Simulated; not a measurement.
Level of theory: DFT PBE, scalar-relativistic, plane waves, PAW. The screen uses 420 eV, coarse Γ-centred meshes (up to 0.6 Å⁻¹ on the start cell), Gaussian smearing of 0.2 eV, tolerances of 0.08 eV/Å and 0.8 GPa and 16 steps at most, with the symmetry of each start kept. No spin polarisation. Energies are free energies per atom, good to some tens of meV/atom, end volumes are rough, and groups of ends are read at 0.1 Å.

Two trial cells of SnC₂, not yet relaxed:

Cell 1.

Space group I4/mmm (No. 139). a = 3.950 Å, b = 3.950 Å, c = 6.500 Å, α = 90.00°, β = 90.00°, γ = 90.00°
```
atom  site  symmetry       x       y       z
  Sn    2a     4/mmm  0.0000  0.0000  0.0000
   C    4e       4mm  0.0000  0.0000  0.4060
```

Cell 2.

Space group I4/mmm (No. 139). a = 3.440 Å, b = 3.440 Å, c = 8.519 Å, α = 90.00°, β = 90.00°, γ = 90.00°
```csv
atom,site,symmetry,x,y,z
Sn,2a,4/mmm,0.0000,0.0000,0.0000
C,4e,4mm,0.5000,0.5000,0.1631
```

Question: Which is lower as given, and which after relaxing?

Answer: As given, cell 1 is lower by 1.83 eV/atom. Relaxed, both fall into the same structure. Cell 1 goes from I4/mmm at 16.9 Å³/atom to I4/mmm at 18.2 Å³/atom and gains 0.05 eV/atom. Cell 2 goes from I4/mmm at 16.8 Å³/atom to I4/mmm at 18.1 Å³/atom and gains 1.87 eV/atom. The closest pair in cell 1 goes from C–C at 1.22 Å to C–C at 1.27 Å. The closest pair in cell 2 goes from C–C at 2.78 Å to C–C at 1.27 Å. At the end, in cell 1: Sn has 2 C at 2.66 Å and 8 C at 2.94 Å; C has 1 C at 1.27 Å, 1 Sn at 2.66 Å and 4 Sn at 2.94 Å. The lowest end among all the guesses of this search lies 1.22 eV/atom under the better of the two.

Of two of the runs behind this (PBE cell relaxation; inputs of 3 atoms), the shorter took 11 s of wall time and the longer 43 s, on one thread of Intel Xeon Platinum 8259CL (Skylake/Cascade Lake). Launch command: `dft run input.yaml --threads 1 --pin off --max-ram 2560MiB --backend cpu --events-out ev --progress --plain --runs-dir out`. The hosts were shared, so the times are rough. The program was a development build.
